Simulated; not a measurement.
# NdBi₂S₃ under compression: one row to predict

It was reached by relaxing an invented guess, and it needn't be the stable form of this composition.

Computed with an electronic-structure code, DFT PBE, scalar-relativistic, plane waves, PAW, and for the lanthanide a 4f-in-core norm-conserving potential. Cutoff 660 eV, Γ-centred 8×8×8 mesh (6-atom cell), Gaussian smearing of 0.10 eV, no spin polarisation.

```cif
data_structure
_symmetry_space_group_name_H-M 'I4mm'
_symmetry_Int_Tables_number 107
_cell_length_a 5.6172
_cell_length_b 5.6172
_cell_length_c 11.5625
_cell_angle_alpha 90.000
_cell_angle_beta 90.000
_cell_angle_gamma 90.000
_cell_volume 364.82
loop_
_atom_site_label
_atom_site_type_symbol
_atom_site_symmetry_multiplicity
_atom_site_Wyckoff_symbol
_atom_site_fract_x
_atom_site_fract_y
_atom_site_fract_z
_atom_site_occupancy
Nd1 Nd 2 a 0.00000 0.00000 0.15206 1
Bi1 Bi 4 b 0.00000 0.50000 0.35056 1
S1 S 4 b 0.00000 0.50000 0.12735 1
S2 S 2 a 0.50000 0.50000 0.40340 1
```

The cell was set to several volumes, with shape and atoms relaxed at each where symmetry leaves them free. Pressure is positive in compression, and energies count from the lowest row. No row has a gap on its mesh.

```
row  V (Å³/atom)  P (GPa)  ΔE (meV/atom)
  1       26.754     6.81           66.1
  2       27.666        ?              ?
  3       28.578     2.65           13.9
  4       29.490     1.17            3.2
  5       30.402     0.02            0.0
  6       31.314    -0.95            2.8
  7       32.226    -1.70           10.4
  8       33.442    -2.48           26.4
```

Task: Find B = −V·ΔP/ΔV from rows 4 and 6 and from rows 1 and 3, and from the two its slope B′ and its value B0 at zero pressure.

Result: Rows 4 and 6 give −(29.490 + 31.314)/2 × (-0.95 − (1.17))/(31.314 − 29.490) = 35.3 GPa at a mean pressure of 0.11 GPa. Rows 1 and 3 give −(26.754 + 28.578)/2 × (2.65 − (6.81))/(28.578 − 26.754) = 63.1 GPa at a mean pressure of 4.73 GPa. So B′ = (63.1 − 35.3)/(4.73 − (0.11)) = 6.02 and B0 = 35.3 − 6.02 × (0.11) = 34.6 GPa. A third-order Birch–Murnaghan fit to all the energies gives B0 = 35.3 GPa and B′ = 6.6.

Task: Estimate the pressure and energy of row 2.

Result: From row 5, V0 = 30.402 × (1 + (0.02)/34.6) = 30.420 Å³/atom. Murnaghan's form P = (B0/B′)·[(V0/V)^B′ − 1] gives (34.6/6.02) × [(30.420/27.666)^6.02 − 1] = 4.43 GPa; the computed pressure is 4.51 GPa, so the estimate is off by -0.08 GPa. The work of compression from row 3, with the mean of the two pressures, gives ΔE = 13.9 + (4.43 + 2.65)/2 × (28.578 − 27.666)/160.2 × 1000 = 34.1 meV/atom (1 eV/Å³ = 160.2 GPa); the computed value is 34.1 meV/atom.

Spin–orbit coupling, which can matter for Bi, is left out. An odd number of valence electrons (the lanthanide is held trivalent, its 4f shell in the core) allows no gap without spin; another valence of the lanthanide, a larger cell or a magnetic state could open one. All volumes keep the k mesh of the relaxed cell. Symmetry constrained the relaxation, so the result can be a saddle point.

The lanthanide is trivalent by construction, without f bands, f moments or other valences.

Wall time of the runs with 6 atoms in the input, where recorded: PBE cell relaxation (2 runs), 49 to 84 s each on one thread of AMD EPYC 9R45 (Zen 5); PBE fixed-volume relaxation (4 runs), 3.1 to 3.5 min each on one thread of Intel Xeon 6975P-C (Granite Rapids). Launch command: `dft run input.yaml --threads 1 --pin off --max-ram 2816MiB --backend cpu --events-out ev --progress --plain --runs-dir out`. Each time covers all that its run computed. The hosts were shared with other jobs. The program was a development build.
